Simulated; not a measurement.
# SbRh: strong compression

One table from this session's results is given with a row withheld; the runs are named, their logs left out.

Computed with an electronic-structure code (DFT PBE, with the methods named in each step, unless a step's input says otherwise).

1 further run of the same task is left out (it didn't finish). Runs told in other sessions of the task aren't counted.

### Starting point

The structure is cubic, space group Fm-3m (No. 225). The conventional cell has a = 5.390 Å, b = 5.390 Å, c = 5.390 Å, α = 90.00°, β = 90.00°, γ = 90.00°. Rh (site symmetry m-3m) is surrounded by 6 Sb at 2.70 Å. Around Sb (site symmetry m-3m) lie 6 Rh at 2.70 Å.

Structure file:

```xyz
2
Lattice="0.0000 2.6952 2.6952 2.6952 0.0000 2.6952 2.6952 2.6952 0.0000" Properties=species:S:1:pos:R:3 pbc="T T T"
Rh    0.0000    0.0000    0.0000
Sb    2.6952    2.6952    2.6952
```

Whether this phase is the stable one at these pressures isn't tested.

Atoms are numbered in the order of the input: Rh1, Sb2.

The first run:

File input.yaml:

```yaml
crystal:
  lattice:
    - [0.0, 2.6951596234, 2.6951596234]
    - [2.6951596234, 0.0, 2.6951596234]
    - [2.6951596234, 2.6951596234, 0.0]
  atoms:
    - { symbol: Rh, position: [0.0, 0.0, 0.0] }
    - { symbol: Sb, position: [0.5, 0.5, 0.5] }
kpoints:
  mp_grid: { grid: [14, 14, 14] }
scf:
  occupations: { method: fermi_dirac, width: 0.05 }
hamiltonian:
  xc: pbe
  pseudopotentials: { kind: paw }
output:
  forces: true
  stress: true
relax:
  f_tol: 0.005
  max_steps: 40
  cell: {}
```

Command:

```console
$ dft run input.yaml --threads 1 --pin off --max-ram 2048MiB --backend cpu --events-out ev --progress --plain --runs-dir out
```

Among the steps run: Cell relaxed at zero pressure, PAW; Volume scaled by 1, PAW; Volume scaled by 0.92, PAW; Volume scaled by 0.84, PAW; Volume scaled by 0.76, PAW; Volume scaled by 0.68, PAW; Volume scaled by 0.6, PAW; Volume scaled by 0.52, PAW; Volume scaled by 0.45, PAW; Volume scaled by 0.45, PAW (core large).

One table of the session follows, with a row left open; its other results are not shown here.

 The rows PAW, 0.45 and PAW (core large), 0.45 agree to the last digit and may rest on the same set-up.

```
          method  volume over the first  volume (Å³/atom)  pressure (GPa)
             PAW                      1            19.932           -0.01
             PAW                   0.92            18.338           12.79
             PAW                   0.84            16.743           33.59
             PAW                   0.76            15.149           67.72
             PAW                   0.68            13.554          124.82
             PAW                    0.6                 ?               ?
             PAW                   0.52            10.365          401.49
             PAW                   0.45             8.970          686.03
PAW (core large)                   0.45             8.970          686.03
```

Estimate the missing values for PAW, 0.6.

**Answer.** volume (Å³/atom): 11.959; pressure (GPa): 223.48. In the column «volume (Å³/atom)» it lies between PAW, 0.52 (10.365) and PAW, 0.68 (13.554).

Limits of these values: At pressures up to 686 GPa the PAW spheres may overlap and frozen cores may not hold, so those PAW values are rough without an all-electron check. Warnings in the runs' records: datasets by core.

Time and hardware: 10 timed runs behind this (inputs of 2 atoms) took 3.6 to 20 s of wall time each (median 4.1 s), on one thread of Arm Neoverse V1. The hosts were shared with other jobs. The program was a development build.
